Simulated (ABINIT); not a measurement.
# AlCu (F-43m) in ABINIT: reference runs

Aim: a first look at AlCu with PBE, on the cell as given and on a disturbed one.

Everything below comes from runs of ABINIT 10.8.3 (patched build). Logs are shortened: lines on timing, memory, paths and dates and some standing lists are left out, and cuts for length are marked. The log counts tension as positive stress, the text compression.

## Step 1: The structure

The structure is cubic, space group F-43m (No. 216). Conventional cell: a = 4.514 Å, b = 4.514 Å, c = 4.514 Å, α = 90.00°, β = 90.00°, γ = 90.00°. Al (site symmetry -43m) is surrounded by 4 Cu at 1.95 Å. Cu (site symmetry -43m) is surrounded by 4 Al at 1.95 Å.

The cell was built by a generator and needn't be a form met in nature.

## Step 2: Single point, PBE

The input, run.abi:

```
# Pseudopotentials
pp_dirpath "./"
pseudos "Al.GGA_PBE-JTH.xml, Cu.GGA_PBE-JTH.xml"

# Structure
structure "poscar:POSCAR"
natom 2

# Plane-wave basis
ecut 26.0
pawecutdg 48.0
pawxcdev 0
pawovlp 30

# k points
kptopt 1
ngkpt 10 10 10
nshiftk 1
shiftk 0.0 0.0 0.0

# Exchange and correlation
ixc 11

# Bands and occupations
nband 15
occopt 3
tsmear 0.00183747

# SCF cycle
nstep 100
tolvrs 1.0e-9

# Output
iomode 3
prtwf 0
prtden 0
prteig 0
prtebands 0
enunit 2
```

The input, POSCAR:

```
AlCu
1.0
    0.0000000000      2.2567672800      2.2567672800
    2.2567672800      0.0000000000      2.2567672800
    2.2567672800      2.2567672800      0.0000000000
Al Cu
1 1
Direct
    0.7500000000      0.7500000000      0.7500000000  Al
    0.0000000000      0.0000000000      0.0000000000  Cu
```

Potentials or basis: JTH PAW PBE v2.0.

Launch:

```
$ abinit run.abi > log 2>&1
```

run.abo:

```text
.Version 10.8.3 of ABINIT
 Symmetries : space group F-4 3 m (#216); Bravais cF (face-center cubic)
================================================================================
 Values of the parameters that define the memory need of the present run
     intxc =       0    ionmov =       0      iscf =      17    lmnmax =      18
     lnmax =       6     mgfft =      30  mpssoang =       3    mqgrid =    3001
     natom =       2  nloc_mem =       2    nspden =       1   nspinor =       1
    nsppol =       1      nsym =      24    n1xccc =       1    ntypat =       2
    occopt =       3   xclevel =       2
       mpw =         998          nfft =       27000          nkpt =          47
 PAW method is used; the additional fine FFT grid is defined by:
   mgfftf=        40    nfftf =     64000
================================================================================
================================================================================

--------------------------------------------------------------------------------
------------- Echo of variables that govern the present computation ------------
--------------------------------------------------------------------------------
 -outvars: echo values of preprocessed input variables --------
            acell      1.0000000000E+00  1.0000000000E+00  1.0000000000E+00 Bohr
              amu      2.69815390E+01  6.35460000E+01
             ecut      2.60000000E+01 Hartree
           enunit           2
              ixc          11
         kptrlatt       10    0    0      0   10    0      0    0   10
          kptrlen      6.03115711E+01
            natom           2
            nband          15
            ngfft          30      30      30
          ngfftdg          40      40      40
             nkpt          47
            nstep         100
             nsym          24
           ntypat           2
           occopt           3
        pawecutdg      4.80000000E+01 Hartree
          pawovlp      3.0000000000E+01
         pawxcdev           0
           prtden           0
        prtebands           0
           prteig           0
            prtwf           0
            rprim      0.0000000000E+00  4.2646720891E+00  4.2646720891E+00
                       4.2646720891E+00  0.0000000000E+00  4.2646720891E+00
                       4.2646720891E+00  4.2646720891E+00  0.0000000000E+00
          spgroup         216
           tolvrs      1.00000000E-09
           tsmear      1.83747000E-03 Hartree
            typat      1  2
           useylm           1
           xangst      3.3851509200E+00  3.3851509200E+00  3.3851509200E+00
                       0.0000000000E+00  0.0000000000E+00  0.0000000000E+00
            xcart      6.3970081337E+00  6.3970081337E+00  6.3970081337E+00
                       0.0000000000E+00  0.0000000000E+00  0.0000000000E+00
[... 142 lines left out ...]
    1     -0.00000000000000     0.00000000000000     0.00000000000000
    2      0.00000000000000    -0.00000000000000    -0.00000000000000
 frms,max,avg= 1.0068804E-31 1.2331716E-31   0.000E+00  0.000E+00  0.000E+00 h/b

 cartesian forces (eV/Angstrom) at end:
    1     -0.00000000000000     0.00000000000000     0.00000000000000
    2      0.00000000000000    -0.00000000000000    -0.00000000000000
 frms,max,avg= 5.1775874E-30 6.3412236E-30   0.000E+00  0.000E+00  0.000E+00 e/A
 length scales=  1.000000000000  1.000000000000  1.000000000000 bohr
              =  0.529177210544  0.529177210544  0.529177210544 angstroms
 Fermi (or HOMO) energy (hartree) =   0.39914   Average Vxc (hartree)=  -0.42013
 Eigenvalues (hartree) for nkpt=  47  k points:
 kpt#   1, nband= 15, wtk=  0.00100, kpt=  0.0000  0.0000  0.0000 (reduced coord)
  -3.83940   -2.27368   -2.27368   -2.27368   -0.04391    0.16853    0.16853    0.16853
   0.19136    0.19136    0.67328    0.67328    0.67328    0.77101    0.77101
      occupation numbers for kpt#   1
   2.00000    2.00000    2.00000    2.00000    2.00000    2.00000    2.00000    2.00000
   2.00000    2.00000    0.00000    0.00000    0.00000    0.00000    0.00000
 prteigrs : prtvol=0 or 1, do not print more k-points.

 Fermi (or HOMO) energy (eV) =  10.86122   Average Vxc (eV)= -11.43220
 Eigenvalues (   eV  ) for nkpt=  47  k points:
 kpt#   1, nband= 15, wtk=  0.00100, kpt=  0.0000  0.0000  0.0000 (reduced coord)
-104.47538  -61.86995  -61.86995  -61.86995   -1.19488    4.58581    4.58581    4.58581
   5.20708    5.20708   18.32101   18.32101   18.32101   20.98033   20.98033
 prteigrs : prtvol=0 or 1, do not print more k-points.

--- !EnergyTerms
iteration_state     : {dtset: 1, }
comment             : Components of total free energy in Hartree
kinetic             :  1.23061383468031E+01
hartree             :  5.69779715566536E+01
xc                  : -4.04903917089710E+00
Ewald energy        : -1.04804052377827E+02
psp_core            :  4.75938240039490E+00
local_psp           : -1.33679116197215E+02
PAW spherical_terms : -3.13831290304461E+01
internal            : -1.99871844472534E+02
'-kT*entropy'       : -2.56215037539462E-04
total_energy        : -1.99872100687571E+02
total_energy_eV     : -5.43879693160511E+03
...

--- !EnergyTermsDC
iteration_state     : {dtset: 1, }
comment             : '"Double-counting" decomposition of free energy'
band_energy         : -1.86525237789774E+01
Ewald energy        : -1.04804052377827E+02
psp_core            :  4.75938240039490E+00
xc_dc               : -5.60841727680014E+01
PAW spherical_terms : -2.50904568993227E+01
internal            : -1.99871823423734E+02
'-kT*entropy'       : -2.56215037539462E-04
total_energy_dc     : -1.99872079638772E+02
total_energy_dc_eV  : -5.43879635883809E+03
...

--- !EnergyTermsWithPAWCore
iteration_state     : {dtset: 1, }
comment             : 'Components of total free energy, including PAW core contributions'
Total energy        : -1.89761245479025E+03
Total energy DC     : -1.89761243374145E+03
Total energy (eV)   : -5.16366654524817E+04
Total energy DC (eV): -5.16366648797146E+04
...

 Cartesian components of stress tensor (hartree/bohr^3)
  sigma(1 1)= -3.92654028E-03  sigma(3 2)=  0.00000000E+00
  sigma(2 2)= -3.92654028E-03  sigma(3 1)=  0.00000000E+00
  sigma(3 3)= -3.92654028E-03  sigma(2 1)=  0.00000000E+00

-Cartesian components of stress tensor (GPa)         [Pressure=  1.1552E+02 GPa]
- sigma(1 1)= -1.15522804E+02  sigma(3 2)=  0.00000000E+00
- sigma(2 2)= -1.15522804E+02  sigma(3 1)=  0.00000000E+00
- sigma(3 3)= -1.15522804E+02  sigma(2 1)=  0.00000000E+00

== END DATASET(S) ==============================================================
================================================================================

 -outvars: echo values of variables after computation  --------
            acell      1.0000000000E+00  1.0000000000E+00  1.0000000000E+00 Bohr
           etotal     -1.9987207964E+02
            fcart     -1.2331716464E-31  3.4227388879E-48  1.2331716464E-31
                       1.2331716464E-31 -3.4227388879E-48 -1.2331716464E-31
            rprim      0.0000000000E+00  4.2646720891E+00  4.2646720891E+00
                       4.2646720891E+00  0.0000000000E+00  4.2646720891E+00
                       4.2646720891E+00  4.2646720891E+00  0.0000000000E+00
           strten     -3.9265402843E-03 -3.9265402843E-03 -3.9265402843E-03
                       0.0000000000E+00  0.0000000000E+00  0.0000000000E+00
           xangst      3.3851509200E+00  3.3851509200E+00  3.3851509200E+00
                       0.0000000000E+00  0.0000000000E+00  0.0000000000E+00
             xred      7.5000000000E-01  7.5000000000E-01  7.5000000000E-01
                       0.0000000000E+00  0.0000000000E+00  0.0000000000E+00
 Calculation completed.
```

Wall time 31 s (1 thread of Arm Neoverse V1, shared host); peak memory 0.12 GiB.

What came out:

```
Free energy            : -5438.7964 eV
Pressure               : 115.5 GPa
Band gap on the k mesh : none (metal or under the smearing width)
```

Caveat: the pressure on the cell as given is tens of GPa; the atomic spheres overlap.

## Step 3: Single point, PBE (atoms moved at random, drawn with an rms of 0.05 Å)

run.abi: that of step 2 with these lines changed.

```diff
@@ -5,4 +5,17 @@
 # Structure
-structure "poscar:POSCAR"
+acell 3*1.0
+rprim
+     0.0000000000     4.2646720862     4.2646720862
+     4.2646720862     0.0000000000     4.2646720862
+     4.2646720862     4.2646720862     0.0000000000
+ntypat 2
+znucl 13 29
 natom 2
+typat 1 2
+xred
+     0.7295930000     0.7444980000     0.7591260000
+    -0.0025940000     0.0130340000    -0.0023140000
+chkprim 0
+chksymtnons 0
+tolsym 1.0e-6
 
@@ -38,2 +51 @@
 prtebands 0
-enunit 2
```

Potentials or basis: JTH PAW PBE v2.0.

Launch:

```
$ abinit run.abi > log 2>&1
```

It took 5.6 min on 1 thread of Arm Neoverse V1, shared host; peak memory 0.34 GiB.

The run converged. Its results:

```yaml
Free_energy: -5438.7125 eV
Pressure: 116.3 GPa
Largest_force: 1.960 eV/Å
Band_gap_on_the_k_mesh: none (metal or under the smearing width)
```

Forces in eV/Å, atoms in the order of the input:
```
Al   0.279  0.222  1.928
Cu  -0.279 -0.222 -1.928
```

Stress tensor (GPa, compression positive):
```
117.24 -23.41  -3.82
-23.41 117.27  -4.31
 -3.82  -4.31 114.39
```

Levels at points of the mesh, in eV from the Fermi level:
```
           k point  band 8  band 9  band 10  band 11  band 12  band 13  band 14  band 15
(0.00, 0.00, 0.00)   -6.20   -5.68    -5.64     7.40     7.46     7.51    10.07    10.11
(0.50, 0.00, 0.00)   -6.10   -5.58    -5.43    -4.42     5.39     5.55     8.98     9.10
(0.00, 0.50, 0.00)   -6.10   -5.58    -5.43    -4.43     5.39     5.54     8.98     9.10
(0.50, 0.50, 0.00)   -5.43   -5.31    -4.60    -2.94     1.10     1.12     4.80     6.96
(0.00, 0.00, 0.50)   -6.22   -5.52    -5.36    -4.23     5.41     5.63     8.89     9.14
(0.50, 0.00, 0.50)   -5.51   -5.26    -4.59    -2.96     1.11     1.12     4.81     6.95
(0.00, 0.50, 0.50)   -5.51   -5.26    -4.59    -2.96     1.12     1.12     4.81     6.96
(0.50, 0.50, 0.50)   -6.26   -5.47    -5.35    -4.14     5.46     5.60     8.95     9.11
```

Caveat: the cell as given lies far from equilibrium; the atomic spheres overlap.
